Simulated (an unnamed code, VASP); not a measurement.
# One calculation of Bi, two programs

File INCAR:

```
SYSTEM = Bi
  ALGO = Fast
  EDIFF = 1E-7
  EDIFFG = -0.04
  ENCUT = 600
  GGA = PS
  IBRION = 2
  ISIF = 3
  ISMEAR = 0
  LASPH = .TRUE.
  LCHARG = .FALSE.
  LREAL = .FALSE.
  LWAVE = .FALSE.
  NELM = 100
  NSW = 90
  PREC = Accurate
  SIGMA = 0.1
```

File KPOINTS:

```
k-points
0
G
  3 3 6
  0 0 0
```

File POSCAR:

```
Bi
1.0
    6.0855846111      0.0000000000      0.0000000000
   -3.0427923055      5.2702708701      0.0000000000
    0.0000000000      0.0000000000      3.7307279572
Bi
3
Direct
    0.0000000000      0.0000000000      0.0000000000
    0.3333333333      0.6666666667      0.5000000000
    0.6666666667      0.3333333333      0.5000000000
```

Input for the unnamed code:

```yaml
crystal:
  lattice:
    - [6.0855846111, 0.0, 0.0]
    - [-3.0427923055, 5.2702708701, 0.0]
    - [0.0, 0.0, 3.7307279572]
  atoms:
    - { symbol: Bi, position: [0.0, 0.0, 0.0] }
    - { symbol: Bi, position: [0.3333333333, 0.6666666667, 0.5] }
    - { symbol: Bi, position: [0.6666666667, 0.3333333333, 0.5] }
basis:
  ecutwfc: 420
kpoints:
  mp_grid: { grid: [3, 3, 6] }
hamiltonian:
  xc: pbesol
scf:
  occupations: { method: gaussian, width: 0.1 }
  lower_state_search: "off"
output:
  forces: true
  stress: true
  eigenvalues: true
relax:
  adjacent_minimum: "off"
  f_tol: 0.04
  max_steps: 70
  cell: { stress_tol: 0.4 }
```

Alike in both runs: task relaxation of cell and atoms; functional PBEsol; k mesh 3 × 3 × 6; occupations gaussian, width 0.1 eV; no spin polarisation.

|  | VASP | unnamed code |
| --- | --- | --- |
| version | VASP 6.6.1 | unnamed code |
| potentials or method | VASP PAW PBE potentials, release 64 (Bi_d) | scalar-relativistic, plane waves, PAW |
| plane-wave cutoff (eV) | 600 | 420 |
| valence electrons in the cell | 45 | 45 |

```csv
,VASP,unnamed code,unnamed code less VASP
"gap on the k mesh at the Fermi level, each at its own relaxed structure (eV)",none,none,-
relaxed volume (Å³/atom),30.10,30.08,-0.022
relaxed cell length with the largest relative difference (Å),3.279,3.274,-0.0049
energy change over the relaxation (meV/atom),-354,-354,-0.7
```

A gap of «none» marks a metal or a gap that the smearing closes.

Caveats: the k mesh is coarse (spacing up to 0.40 Å⁻¹), so the values aren't converged; the volume moved by over 15 %; the PAW data sets were made with another functional, which shifts forces and pressure a little (VASP); spin-orbit coupling is left out, which moves the levels of the heavy elements.
